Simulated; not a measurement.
## Formation energy of Th₂N₃ in the La2O3-type structure

Method: r²SCAN, scalar-relativistic; no spin polarisation; PAW, 500 eV, Γ-centred 8×8×6 mesh, 0.05 eV Gaussian smearing. The datasets are the program's generated set soft_2.

The start was a prototype's sites filled with these elements; the Crystallography Open Database holds the compound in this structure.

It takes space group P-3m1 (No. 164, trigonal). The conventional cell has a = 3.910 Å, b = 3.910 Å, c = 6.143 Å, α = 90.00°, β = 90.00°, γ = 120.00°. Around Th (site symmetry 3m) lie 4 N at 2.35 to 2.41 Å. N (site symmetry -3m) is surrounded by 6 Th at 2.73 Å. N (site symmetry 3m) is surrounded by 4 Th at 2.35 to 2.41 Å. (Shells end 15 % past the nearest neighbour.)

The elements were computed in their standard states (gases as isolated molecules) with the same datasets, cutoff and functional (metals past bismuth relaxed, though not below 94.5 % of their measured volumes, the rest of the way estimated from pressure and bulk modulus). Total energies depend on the potentials used, so only differences within one code and one set of settings carry meaning.

Energy of the relaxed cell (5 atoms, smearing extrapolated to zero): -27651.329 eV. Elements, in eV/atom: Th -13244.567, N -384.812.

**Question.** What is the formation energy?

**Answer.** [-27651.329 − (2 × -13244.567 + 3 × -384.812)] / 5 = -1.55 eV/atom, or -150 kJ per mole of atoms.

The value is for 0 K, without zero-point energy and without any correction for the binding of gas molecules. The functional's error in the binding of N₂ enters directly. A negative value shows stability against the elements alone, not against other compounds or structures.

The calculation's cell holds 39 valence electrons, an odd number. Without magnetic order each band takes two, so one stays part-filled and the crystal must be a metal. (Only strong correlation, outside this picture, could make a Mott insulator of it.) A formal count (Th⁴⁺, N³⁻) falls 1 electron a formula unit short of closing the anions' shells, so the anion bands keep holes, which fits the metal found.

These numbers lack spin–orbit coupling. Spin polarisation wasn't tried.

Wall times with 5 atoms in the input, where recorded: r2SCAN single point, 19 s; r2SCAN fixed-volume relaxation (5 runs), 18 to 24 s each. They ran on 8 threads (processor not recorded). The times give a sense of scale, and aren't a controlled comparison. The program was a development build.
